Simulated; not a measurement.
Method: DFT PBE, scalar-relativistic, plane waves, PAW. Settings: cutoff 420 eV, Γ-centred meshes spaced at most about 0.3 Å⁻¹, and about 0.25 Å⁻¹ or finer for metals (2π included), Gaussian smearing. Collinear spin in cells that started with moments and kept them past the coarse steps, no spin elsewhere.

All energies are static (0 K, no zero-point motion). All come from trial cells, and lower structures may exist.

Question: Order these relaxed structures of Mg3NiS4 by energy, lowest first, with the energy over the lowest of them.
A.

```cif
data_structure
_symmetry_space_group_name_H-M 'P4/mmm'
_symmetry_Int_Tables_number 123
_cell_length_a 3.6370
_cell_length_b 3.6370
_cell_length_c 10.1153
_cell_angle_alpha 90.000
_cell_angle_beta 90.000
_cell_angle_gamma 90.000
_cell_volume 133.80
loop_
_atom_site_label
_atom_site_type_symbol
_atom_site_symmetry_multiplicity
_atom_site_Wyckoff_symbol
_atom_site_fract_x
_atom_site_fract_y
_atom_site_fract_z
_atom_site_occupancy
Mg1 Mg 2 g 0.00000 0.00000 0.75805 1
Mg2 Mg 1 d 0.50000 0.50000 0.50000 1
Ni1 Ni 1 c 0.50000 0.50000 0.00000 1
S1 S 1 a 0.00000 0.00000 0.00000 1
S2 S 2 h 0.50000 0.50000 0.23361 1
S3 S 1 b 0.00000 0.00000 0.50000 1
```

B.

```cif
data_structure
_symmetry_space_group_name_H-M 'P-43m'
_symmetry_Int_Tables_number 215
_cell_length_a 5.5811
_cell_length_b 5.5811
_cell_length_c 5.5811
_cell_angle_alpha 90.000
_cell_angle_beta 90.000
_cell_angle_gamma 90.000
_cell_volume 173.84
loop_
_atom_site_label
_atom_site_type_symbol
_atom_site_symmetry_multiplicity
_atom_site_Wyckoff_symbol
_atom_site_fract_x
_atom_site_fract_y
_atom_site_fract_z
_atom_site_occupancy
Mg1 Mg 3 d 0.50000 0.00000 0.00000 1
Ni1 Ni 1 b 0.50000 0.50000 0.50000 1
S1 S 4 e 0.73827 0.26173 0.73827 1
```

Answer: A (0 meV/atom), B (38 meV/atom). Forms: A Mg and Ni ordered on rock salt sites, P4/mmm, no spin; B Mg and Ni ordered on zinc blende sites, P-43m, moments up to 1.3 μB. Counting S atoms around Mg and Ni (those within 1.25 times the shortest such distance or 1.15 times the sum of covalent radii): A has Mg 6, Ni 6; B has Mg 4, Ni 4.

No Hubbard U is applied to the 3d shell of Ni. Another magnetic order may lie lower. Trial moments died out on the coarse mesh in P4/mmm; another magnetic start might hold. Cells relaxed within their symmetry can be saddle points. Some structure types and database cells were kept out of the candidates from the start, so a known form may be missing.

Wall-clock times with 8 atoms in the input, where recorded: PBE single point, 6.8 s; PBE cell relaxation (2 runs), 32 to 58 s each. They ran on one thread of AMD EPYC 9R45 (Zen 5). Launch command: `dft run input.yaml --threads 1 --pin off --max-ram 2560MiB --backend cpu --events-out ev --progress --plain --runs-dir out`. This isn't a like-for-like benchmark. The hosts were shared with other jobs. The program was a development build.
